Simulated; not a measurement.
The calculation used DFT PBE, scalar-relativistic, plane waves, PAW. All cells share a 420 eV cutoff and Γ-centred k meshes spaced at most about 0.3 Å⁻¹ (about 0.25 or finer for metals, 2π included). Spin is collinear in cells that carry moments; the others ran without spin or lost their moments.

Each guess is relaxed in cell and atoms at zero pressure, on a coarse mesh first where it starts far from rest and then on a converged one. The steps can't lower the symmetry of the start, but it can rise. Energies are static (0 K, no zero-point motion).

Two unrelaxed guesses for Sc5Mo:

A.

```
CELL_PARAMETERS angstrom
5.86636 0.00000 0.00000
0.00000 5.86636 0.00000
0.00000 0.00000 3.81996
ATOMIC_POSITIONS crystal
Sc 0.76622 0.76622 0.00000
Sc 0.23378 0.23378 0.00000
Sc 0.23378 0.76622 0.00000
Sc 0.76622 0.23378 0.00000
Sc 0.00000 0.00000 0.50000
Mo 0.00000 0.00000 0.00000
```

B.

```
CELL_PARAMETERS angstrom
0.00000 3.72984 3.72984
3.72984 0.00000 3.72984
3.72984 3.72984 0.00000
ATOMIC_POSITIONS crystal
Sc 0.25000 0.25000 0.25000
Sc 0.12776 0.62408 0.62408
Sc 0.62408 0.62408 0.62408
Sc 0.62408 0.62408 0.12776
Sc 0.62408 0.12776 0.62408
Mo 0.00000 0.00000 0.00000
```

Problem. Do they relax into the same structure? If not, which is lower?

Solution. No. B ends lower, by 0.55 eV/atom. A: P4/mmm at 21.9 Å³/atom → P4/mmm at 37.3 Å³/atom; B: F-43m at 17.3 Å³/atom → F-43m at 22.4 Å³/atom. Counting all near atoms (those within 1.25 times the shortest distance at each site; a plus sign parts nearer from farther groups; a slash parts the counts of unlike sites), the end of A has Sc 1/2, Mo 6 and the end of B has Sc 6+6/16, Mo 16. End of A. Conventional cell: a = 6.663 Å, c = 5.044 Å. Sc on a site of symmetry m2m is surrounded by 1 Mo at 2.47 Å, 2 Sc at 3.17 Å and 4 Sc at 3.49–3.53 Å; around Sc on a site of symmetry 4/mmm lie 2 Mo at 2.52 Å and 8 Sc at 3.53 Å; Mo has 6 Sc at 2.47–2.52 Å. End of B. Conventional cell: a = 8.133 Å. Around Sc on a site of symmetry 3m lie 6 Sc at 2.83–2.92 Å, 3 Mo at 3.37 Å and 3 Sc at 3.38 Å; Sc on a site of symmetry -43m is surrounded by 12 Sc at 3.38 Å and 4 Mo at 3.52 Å; around Mo lie 16 Sc at 3.37–3.52 Å.

Ends held by symmetry can be saddle points. Neither end is the lowest form computed: that has space group P4/nmm (No. 129) and lies 0.52 eV/atom below the better end. Even the lowest of the cells shown lies +0.56 eV/atom against the elements. Another magnetic order may lie lower. Some structure types and database cells were kept out of the candidates from the start, so a known form may be missing.
